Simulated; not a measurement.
An input:

```yaml
crystal:
  lattice:
    - [-1.3852755072, 1.3852755072, 1.3852755072]
    - [1.3852755072, -1.3852755072, 1.3852755072]
    - [1.3852755072, 1.3852755072, -1.3852755072]
  atoms:
    - { symbol: Cr, position: [0.0, 0.0, 0.0] }
hamiltonian:
  xc: pbe
  pseudopotentials:
    kind: paw
    paw:
      Cr: "pseudopotentials/Cr.paw"
basis:
  ecutwfc: 420
  fft_grid_basis: typed
kpoints:
  mp_grid: { grid: [25, 25, 25], shift: [0, 0, 0] }
magnetization:
  spin_polarized: false
scf:
  occupations: { method: fermi_dirac, width: 0.1 }
output:
  stress: true
```

Terminal output

```
Engine: dft, x86_64-unknown-linux-gnu
Pseudopotentials: kind: paw
Pseudopotential: Cr, paw, valence charge 14, recommended cutoff 420 eV (normal) 
Functional definition: PBE
  parameter kappa = 0.804
  parameter beta = 0.06672455060314922
  exchange = pbe_x(kappa = kappa, mu = beta*pi^2/3)
  correlation = pbe_c(beta = beta)
Crystal: 1 atoms, lattice volume = 10.633 Å³
Basis set: ecut = 420 eV, 201 PW (Γ)
Bands: 11, of which v1, the nominal top of the filled ones, is band 7 counted from 1 (6 counted from 0)
Symmetry: 48 space group operations
Space group: Im-3m (ITA 229), of the structure as read, at distance tolerance 2.2e-5 Å
k-points: 455 of 15625
Non-local potential: Cr, projectors of the file, l = 0: 3, l = 1: 2, l = 2: 3, l = 3: 1
PAW form: soft (Blöchl's): semilocal exchange-correlation on the pseudo side does not see the compensation charge
PAW one-centre angular grid: Cr, 590 points (default); XC on 64 Gauss nodes
Initial density: superposition of atomic densities (neutral atoms: chi_scale 0, normalization atom), corrected by the library's trained network
Initial wavefunctions: pseudopotential atomic-orbital guess
Functional: x = pbe(κ = 0.804, μ = 0.2195149727645171), c = pbe(β = 0.06672455060314922)
SCF iter   1: F=—  HF=-3377.678753 eV  |F-HF|=—  |Δ(HF+E_count)|=         —  Δρ=4.24e-3  dr2=3.09e-4  ethr=1.77e-3  ⟨swp⟩=3.9  Hψ=24678  notcnv=0
SCF iter   2: F=—  HF=-3377.679015 eV  |F-HF|=—  |Δ(HF+E_count)|=   2.62e-4  Δρ=2.13e-3  dr2=7.93e-5  ethr=2.21e-6  ⟨swp⟩=1.1  Hψ=8830  notcnv=0
SCF iter   3: F=—  HF=-3377.679128 eV  |F-HF|=—  |Δ(HF+E_count)|=   1.14e-4  Δρ=4.22e-4  dr2=1.29e-5  ethr=5.67e-7  ⟨swp⟩=2.4  Hψ=6619  notcnv=0
SCF iter   4: F=—  HF=-3377.679124 eV  |F-HF|=—  |Δ(HF+E_count)|=   4.00e-6  Δρ=6.24e-5  dr2=2.21e-7  ethr=9.23e-8  ⟨swp⟩=2.6  Hψ=7327  notcnv=0
iter 5 did not close the SCF: its close was put off for the readings that it lacked (scf_convergence_deferred on its scf_iter line)
SCF iter   5: F=-3377.679124 eV  HF=-3377.679124 eV  |F-HF|=4.97e-10  |Δ(HF+E_count)|=   3.66e-8  Δρ=8.58e-6  dr2=2.64e-9  ethr=1.58e-9  ⟨swp⟩=2.7  Hψ=8078  notcnv=0
SCF iter   6: F=-3377.679124 eV  HF=-3377.679124 eV  |F-HF|=4.55e-12  |Δ(HF+E_count)|=   1.14e-9  Δρ=3.09e-7  dr2=5.81e-12  ethr=1.89e-11  ⟨swp⟩=1.3  Hψ=15013  notcnv=0
SCF 1 converged in 6 iterations: F = -3377.679124 eV  dr2 = 5.81e-12
SCF converged after 6 iterations
Free energy (F): -3377.679124 eV
Harris-Foulkes:  -3377.679124 eV  (|F-HF|=4.55e-12)
Internal energy: -3377.656334 eV  (E = F + TS)
E sigma→0 (E₀):  -3377.667729 eV
Entropy (-TS):   -0.022790 eV (-22.790 meV/atom)
Fermi energy:    21.408426 eV
--- Per-component energies (eV) ---
  E_band       = -118.376642
  E_kinetic    = 346.133898
  E_local      = -1102.306835  (includes V_loc(G=0)·N_el)
  E_nonlocal   = 79.196533
  E_hartree    = 489.538826
  E_xc         = -141.157457
  E_vxc        = -180.204503  (∫ρ·V_xc dr)
  E_paw        = -1195.437788  (= ΣΔE_a)
  E_vpaw       = -240.273759  (= ΣTr[D̂ρ^β])
  E_aug_tail   = 0.000471  (compensation charges beyond the density's cutoff)
  E_ewald      = -1853.623983
  E_smearing   = -0.022790  (= −TS)
  E_closure    = -0.000000  (closes the sum)
  Σ components = -3377.679124   (vs F -3377.679124, Δ=0.00e0)
--- Stress (GPa, compression-positive) ---
       25.558178      -0.000000       0.000000
        0.000000      25.558178      -0.000000
        0.000000      -0.000000      25.558178
  P = ⅓ Tr σ = 25.5582 GPa (255.582 kbar)
```

Cost: the PBE equation of state behind this took 5.1 s of wall time on one thread (processor not recorded). The program was a development build.
